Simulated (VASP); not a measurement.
# Li2O in VASP: relaxation of the atoms with r2SCAN+rVV10

Aim: the relaxation of the atoms of Li2O with r2SCAN+rVV10.

Program: VASP 6.6.1. These are calculated values, not measurements. Logs are shortened: lines on timing, memory, paths and dates and some standing lists are left out, and cuts for length are marked.

## 1. The slab as given

The cell holds a slab with vacuum, 15 atoms: a = 3.224 Å, b = 3.224 Å, c = 25.846 Å, α = 90.00°, β = 90.00°, γ = 120.00°.

The cell was built by a generator and needn't be a form met in nature.

## 2. Relaxation of the atoms, r2SCAN+rVV10

The input, INCAR:

```
PREC = Accurate
ENCUT = 520
EDIFF = 1E-6
ISMEAR = 0
SIGMA = 0.03
LREAL = F
LASPH = T
NELM = 120
ALGO = Normal
ISIF = 2
LWAVE = F
LCHARG = F
LDIPOL = T
IDIPOL = 3
DIPOL = 0.5 0.5 0.500
METAGGA = R2SCAN
LMIXTAU = T
LUSE_VDW = T
IVDW_NL = 2
BPARAM = 11.95
CPARAM = 0.0093
IBRION = 2
NSW = 90
EDIFFG = -0.01
KPAR = 4
```

The input, KPOINTS:

```
regular mesh
0
Gamma
  11 11 1
```

The input, POSCAR:

```
Li2O
1.0
    3.2241523700      0.0000000000      0.0000000000
   -1.6120761900      2.7921978500      0.0000000000
    0.0000000000      0.0000000000     25.8462420900
Li O
10 5
Direct
    1.0000000000      0.0000000000      0.2708324100
    0.3333330000      0.6666670000      0.3217585400
    0.6666670000      0.3333330000      0.3726846700
    1.0000000000      1.0000000000      0.4236108000
    0.3333330000      0.6666670000      0.4745369300
    0.6666670000      0.3333330000      0.5254630700
    1.0000000000      1.0000000000      0.5763892000
    0.3333330000      0.6666670000      0.6273153300
    0.6666670000      0.3333330000      0.6782414600
    1.0000000000      1.0000000000      0.7291675900
    0.6666670000      0.3333330000      0.2962935600
    0.3333330000      0.6666670000      0.3981458200
    0.0000000000      1.0000000000      0.4999980800
    0.6666670000      0.3333330000      0.6018503500
    0.3333330000      0.6666670000      0.7037064400
```

Potentials or basis: VASP PAW PBE potentials, release 64 (Li_sv, O).

The run is started by

```bash
> cat potpaw_PBE.64/Li_sv/POTCAR potpaw_PBE.64/O/POTCAR > POTCAR
> mpirun -np 4 vasp_std > vasp.out
```

OUTCAR:

```text
PREC = Accurate
   ENCUT = 520
   EDIFF = 1E-6
   ISMEAR = 0
   LREAL = F
   LASPH = T
   NELM = 120
   ISIF = 2
   METAGGA = R2SCAN
   IVDW_NL = 2
   BPARAM = 11.95
   IBRION = 2
   NSW = 90
   EDIFFG = -0.01

 ion  position               nearest neighbor table
   1  0.000  0.000  0.271-  11 1.97  11 1.97  11 1.97   2 2.28   2 2.28   2 2.28
   2  0.333  0.667  0.322-  12 1.97  11 1.97  11 1.97  11 1.97   3 2.28   3 2.28   1 2.28   1 2.28
                             1 2.28   3 2.28
   3  0.667  0.333  0.373-  12 1.97  12 1.97  12 1.97  11 1.97   2 2.28   2 2.28   4 2.28   4 2.28
                             4 2.28   2 2.28
   4  0.000  0.000  0.424-  13 1.97  12 1.97  12 1.97  12 1.97   5 2.28   3 2.28   3 2.28   5 2.28
                             5 2.28   3 2.28
   5  0.333  0.667  0.475-  13 1.97  13 1.97  13 1.97  12 1.97   4 2.28   6 2.28   6 2.28   4 2.28
                             4 2.28   6 2.28
   6  0.667  0.333  0.525-  14 1.97  13 1.97  13 1.97  13 1.97   7 2.28   5 2.28   5 2.28   7 2.28
                             7 2.28   5 2.28
   7  0.000  0.000  0.576-  14 1.97  14 1.97  14 1.97  13 1.97   8 2.28   6 2.28   6 2.28   8 2.28
                             6 2.28   8 2.28
   8  0.333  0.667  0.627-  14 1.97  14 1.97  14 1.97  15 1.97   9 2.28   9 2.28   7 2.28   7 2.28
                             7 2.28   9 2.28
   9  0.667  0.333  0.678-  15 1.97  15 1.97  15 1.97  14 1.97   8 2.28   8 2.28  10 2.28  10 2.28
                            10 2.28   8 2.28
  10  0.000  0.000  0.729-  15 1.97  15 1.97  15 1.97   9 2.28   9 2.28   9 2.28
  11  0.667  0.333  0.296-   1 1.97   1 1.97   1 1.97   2 1.97   2 1.97   2 1.97   3 1.97
  12  0.333  0.667  0.398-   2 1.97   3 1.97   3 1.97   3 1.97   4 1.97   4 1.97   4 1.97   5 1.97

  13  0.000  0.000  0.500-   4 1.97   5 1.97   5 1.97   5 1.97   6 1.97   6 1.97   6 1.97   7 1.97

  14  0.667  0.333  0.602-   6 1.97   7 1.97   7 1.97   7 1.97   8 1.97   8 1.97   8 1.97   9 1.97

  15  0.333  0.667  0.704-  10 1.97  10 1.97  10 1.97   9 1.97   9 1.97   9 1.97   8 1.97

  LATTYP: Found a hexagonal cell.
 ALAT       =     3.2241523700
 C/A-ratio  =     8.0164456030

  Lattice vectors:

 A1 = (   3.2241523700,   0.0000000000,   0.0000000000)
 A2 = (  -1.6120761900,   2.7921978500,   0.0000000000)
 A3 = (   0.0000000000,   0.0000000000,  25.8462420900)

Analysis of symmetry for initial positions (statically):
=====================================================================
 Subroutine PRICEL returns:
 Original cell was already a primitive cell.

 Routine SETGRP: Setting up the symmetry group for a
 hexagonal supercell.

 Subroutine GETGRP returns: Found 12 space group operations
 (whereof 12 operations were pure point group operations)
 out of a pool of 24 trial point group operations.

The static configuration has the point symmetry D_3d.

Analysis of symmetry for dynamics (positions and initial velocities):
=====================================================================
 Subroutine PRICEL returns:
 Original cell was already a primitive cell.

 Routine SETGRP: Setting up the symmetry group for a
 hexagonal supercell.

 Subroutine GETGRP returns: Found 12 space group operations
 (whereof 12 operations were pure point group operations)
 out of a pool of 24 trial point group operations.

The dynamic configuration has the point symmetry D_3d.

 Subroutine INISYM returns: Found 12 space group operations
 (whereof 12 operations are pure point group operations),
 and found     1 'primitive' translations

----------------------------------------------------------------------------------------

                                     Primitive cell

  volume of cell :     232.6801

  direct lattice vectors                    reciprocal lattice vectors
     3.224152370  0.000000000  0.000000000     0.310159039  0.179070406  0.000000000
    -1.612076190  2.792197850  0.000000000     0.000000000  0.358140810  0.000000000
     0.000000000  0.000000000 25.846242090     0.000000000  0.000000000  0.038690344

  length of vectors
     3.224152370  3.224152365 25.846242090     0.358140810  0.358140810  0.038690344

  position of ions in fractional coordinates (direct lattice)
     0.000000000  0.000000000  0.270832410
     0.333333000  0.666667000  0.321758540
     0.666667000  0.333333000  0.372684670
     0.000000000  0.000000000  0.423610800
     0.333333000  0.666667000  0.474536930
     0.666667000  0.333333000  0.525463070
     0.000000000  0.000000000  0.576389200
     0.333333000  0.666667000  0.627315330
[... 35 lines left out ...]

  Cartesian coordinates                     Fractional coordinates (reciprocal lattice)
     0.028196276  0.016279128  0.000000000     0.090909091 -0.000000000  0.000000000
     0.000000000  0.032558255  0.000000000     0.000000000  0.090909091  0.000000000
     0.000000000  0.000000000  0.038690344     0.000000000  0.000000000  1.000000000

  Length of vectors
     0.032558255  0.032558255  0.038690344

  Shift w.r.t. Gamma in fractional coordinates (k-lattice)
     0.000000000  0.000000000  0.000000000

 Subroutine IBZKPT returns following result:
 ===========================================

 Found     16 irreducible k-points:

 Following reciprocal coordinates:
            Coordinates               Weight
  0.000000  0.000000  0.000000      1.000000
  0.090909 -0.000000  0.000000      6.000000
  0.181818 -0.000000  0.000000      6.000000
  0.272727 -0.000000  0.000000      6.000000
  0.363636  0.000000  0.000000      6.000000
  0.454545 -0.000000  0.000000      6.000000
[... 8 lines left out ...]
  0.272727  0.272727  0.000000      6.000000
  0.363636  0.272727  0.000000      6.000000
   k-points           NKPTS =     16   k-points in BZ     NKDIM =     16   number of bands    NBANDS=     38
   number of dos      NEDOS =    301   number of ions     NIONS =     15
   total plane-waves  NPLWV = 110592
   dimension x,y,z NGX =    24 NGY =   24 NGZ =  192
   dimension x,y,z NGXF=    48 NGYF=   48 NGZF=  384
   ions per type =              10   5
   NGX,Y,Z   is equivalent  to a cutoff of  12.38, 12.38, 12.35 a.u.
   NGXF,Y,Z  is equivalent  to a cutoff of  24.75, 24.75, 24.70 a.u.
 SYSTEM =  unknown system
   PREC   = accura    normal or accurate (medium, high low for compatibility)
   ISTART =      0    job   : 0-new  1-cont  2-samecut
   ICHARG =      2    charge: 1-file 2-atom 10-const
   ISPIN  =      1    spin polarized calculation?
   LNONCOLLINEAR =      F non collinear calculations
   LSORBIT =      F    spin-orbit coupling
   LASPH  =      T    aspherical Exc in radial PAW
   ENCUT  =  520.0 eV  38.22 Ry    6.18 a.u.   5.99  5.99 48.06*2*pi/ulx,y,z
   NELM   =    120;   NELMIN=  2; NELMDL= -5     # of ELM steps
   EDIFF  = 0.1E-05   stopping-criterion for ELM
   LREAL  =      F    real-space projection
   EDIFFG = -.1E-01   stopping-criterion for IOM
   NSW    =     90    number of steps for IOM
   IBRION =      2    ionic relax: 0-MD 1-quasi-New 2-CG
   NFREE  =      1    steps in history (QN), initial steepest desc. (CG)
   ISIF   =      2    stress and relaxation
   ISYM   =      2    0-nonsym 1-usesym 2-fastsym
   POTIM  = 0.5000    time-step for ionic-motion
   TEBEG  =    0.0;   TEEND  =   0.0 temperature during run
   PSTRESS=    0.0 pullay stress
   NELECT =      60.0000    total number of electrons
   NUPDOWN=      -1.0000    fix difference up-down
   EMIN   =  10.00;   EMAX   =-10.00  energy-range for DOS
   EFERMI =   0.00;   METHOD = LEGACY
   ISMEAR =     0;   SIGMA  =   0.03  broadening in eV -4-tet -1-fermi 0-gaus
   EFERMI_NEDOS =   21; number of points for ismear=-14 and -15
   IALGO  =     38    algorithm
   IMIX   =      4    mixing-type and parameters
     AMIX     =   0.40;   BMIX     =  1.00
     AMIX_MAG =   1.60;   BMIX_MAG =  1.00
  volume/ion in A,a.u.               =      15.51       104.68
  Fermi-wavevector in a.u.,A,eV,Ry     =   1.042011  1.969115 14.773021  1.085786
  Thomas-Fermi vector in A             =   2.176657
   LORBIT       =      0    0 simple, 1 ext, 2 COOP (PROOUT), +10 PAW based schemes
   METAGGA = R2SCAN    functional components
   LHFCALC =     F    Hartree Fock is set to
   AEXX    =    0.0000 exact exchange contribution
   IVDW_NL    =     2    kernel type
   BPARAM     =11.9500
   IVDW    =     0    specifies the selected vdW correction
   LEPSILON=     F    determine dielectric tensor
   LRPA    =     F    only Hartree local field effects (RPA)
 conjugate gradient relaxation of ions
 non-spin polarized calculation
 Gauss-broadening in eV      SIGMA  =   0.03
  energy-cutoff  :      520.00
  volume of cell :      232.68
 maximum number of plane-waves:      6318
 NGX is ok and might be reduce to    24
   NGX = 11   NGY = 11   NGZ = 97

--------------------------------------- Ionic step        1  -------------------------------------------

 number of electron      60.0000089 magnetization

 Free energy of the ion-electron system (eV)
  ---------------------------------------------------
  ext. energy  EPLUGINS =         0.00000000
  ---------------------------------------------------
  free energy    TOTEN  =       -81.49937731 eV

  energy without entropy =      -81.49937731  energy(sigma->0) =      -81.49937731

------------------------ aborting loop because EDIFF is reached ----------------------------------------

  FORCE on cell =-STRESS in cart. coord.  units (eV):
  Direction    XX          YY          ZZ          XY          YZ          ZX
  --------------------------------------------------------------------------------------
  -------------------------------------------------------------------------------------
  Total       -1.8414786     -1.8414786      0.0743904      0.0000000      0.0000000     -0.0000000
  in kB      -12.6799667    -12.6799667      0.5122337      0.0000000      0.0000000     -0.0000000
  external PRESSURE =      -8.2825666 kB  Pullay stress =       0.0000000 kB
[... 134 lines left out ...]
 vacuum level on the upper side and lower side of the slab       (xc-potential included)        -0.007        -0.045

 vacuum level on the upper side and lower side of the slab       (xc-potential included)         0.017        -0.036

[... ionic steps 4 to 22 ...]

--------------------------------------- Ionic step       23  -------------------------------------------

 number of electron      60.0000097 magnetization

------------------------ aborting loop because EDIFF is reached ----------------------------------------
[... 93 lines left out ...]
--------------------------------------- Ionic step       25  -------------------------------------------

 number of electron      60.0000098 magnetization

 dipolmoment           0.000000      0.000000      0.000796 electrons x Angstroem

 Free energy of the ion-electron system (eV)
  ---------------------------------------------------
  ext. energy  EPLUGINS =         0.00000000
  ---------------------------------------------------
  free energy    TOTEN  =       -81.50711494 eV

  energy without entropy =      -81.50711494  energy(sigma->0) =      -81.50711494

 E-fermi :  -1.2913     XC(G=0):  -5.8354

 val. band max:       -1.4185335208   @ k =   0.0000   0.0000   0.0000
 cond. band min:       1.9110334418   @ k =   0.0000   0.0000   0.0000
 fundamental gap:      3.3295669626
 Fermi energy:        -1.2913027724

 k-point     1 :       0.0000    0.0000    0.0000
  band No.  band energies     occupation
      1     -46.0473      2.00000
      2     -46.0313      2.00000
      3     -45.6410      2.00000
      4     -45.6017      2.00000
      5     -45.5398      2.00000
      6     -45.4755      2.00000
[... 689 lines left out ...]
  FREE ENERGIE OF THE ION-ELECTRON SYSTEM (eV)
  ---------------------------------------------------
  free  energy   TOTEN  =       -81.5071149413 eV

  energy  without entropy=      -81.5071149413  energy(sigma->0) =      -81.50711494

 reached required accuracy - stopping structural energy minimisation

 vacuum level on the upper side and lower side of the slab         2.751         2.716
```

It took 81 min on 4 MPI ranks of AMD EPYC 9R45 (Zen 5), shared host; peak memory 0.83 GiB.

Results:

| Property | Result |
| --- | --- |
| Free energy | -81.5071 eV |
| Energy gained by relaxing | 0.5 meV/atom |
| Ionic steps | 25 |
| Largest force after relaxing | 0.009 eV/Å |
| Band gap on the k mesh | 3.33 eV, direct |

Forces in eV/Å, atoms in the order of the input:
```
Li   0.000  0.000  0.009
Li   0.000  0.000 -0.005
Li   0.000  0.000 -0.006
Li   0.000  0.000 -0.002
Li   0.000  0.000  0.000
Li   0.000  0.000  0.000
Li   0.000  0.000  0.002
Li   0.000  0.000  0.006
Li   0.000  0.000  0.005
Li   0.000  0.000 -0.009
O    0.000  0.000 -0.004
O    0.000  0.000 -0.004
O    0.000  0.000  0.000
O    0.000  0.000  0.004
O    0.000  0.000  0.004
```

The path:
```
step  energy change (eV)  largest force (eV/Å)  pressure (GPa)
   1              0.0000                0.1859           -0.83
   2             -0.0033                0.0770           -0.90
   3             -0.0038                0.0516           -0.90
   4             -0.0039                0.0766           -0.90
   5             -0.0040                0.0664           -0.90
   6             -0.0047                0.0450           -0.88
   7             -0.0060                0.0604           -0.83
   8             -0.0061                0.0430           -0.84
   9             -0.0063                0.0251           -0.83
  10             -0.0063                0.0201           -0.83
  11             -0.0064                0.0147           -0.84
  12             -0.0064                0.0146           -0.84
  13             -0.0065                0.0117           -0.85
  14             -0.0065                0.0168           -0.86
  15             -0.0066                0.0172           -0.87
  16             -0.0067                0.0181           -0.88
  17             -0.0071                0.0409           -0.91
  18             -0.0076                0.0239           -0.98
  19             -0.0076                0.0230           -0.96
  20             -0.0075                0.0214           -0.93
  21             -0.0076                0.0226           -0.95
  22             -0.0077                0.0150           -0.97
  23             -0.0077                0.0147           -0.97
  24             -0.0077                0.0141           -0.97
  25             -0.0077                0.0088           -0.97
```

Final structure:
```yaml
crystal:
  lattice:
    - [3.22415, 0.00000, 0.00000]
    - [-1.61208, 2.79220, 0.00000]
    - [0.00000, 0.00000, 25.84624]
  atoms:
    - { symbol: Li, position: [0.00000, 0.00000, 0.27062] }
    - { symbol: Li, position: [0.33333, 0.66667, 0.32097] }
    - { symbol: Li, position: [0.66667, 0.33333, 0.37230] }
    - { symbol: Li, position: [0.00000, 0.00000, 0.42336] }
    - { symbol: Li, position: [0.33333, 0.66667, 0.47434] }
    - { symbol: Li, position: [0.66667, 0.33333, 0.52566] }
    - { symbol: Li, position: [0.00000, 0.00000, 0.57664] }
    - { symbol: Li, position: [0.33333, 0.66667, 0.62770] }
    - { symbol: Li, position: [0.66667, 0.33333, 0.67903] }
    - { symbol: Li, position: [0.00000, 0.00000, 0.72938] }
    - { symbol: O, position: [0.66667, 0.33333, 0.29517] }
    - { symbol: O, position: [0.33333, 0.66667, 0.39779] }
    - { symbol: O, position: [0.00000, 0.00000, 0.50000] }
    - { symbol: O, position: [0.66667, 0.33333, 0.60220] }
    - { symbol: O, position: [0.33333, 0.66667, 0.70483] }
```

Levels at points of the mesh, in eV from the valence-band top:
```
           k point  band 27  band 28  band 29  band 30  band 31  band 32  band 33  band 34
(0.00, 0.00, 0.00)    -0.04    -0.04     0.00     0.00     3.33     3.38     4.67     5.71
```

Caveat: the cutoff is under 1.25 times the usual one of these potentials, so pressure, stress and relaxed cells hold a basis-set (Pulay) error; the PAW data sets were made with another functional, which shifts forces and pressure a little.
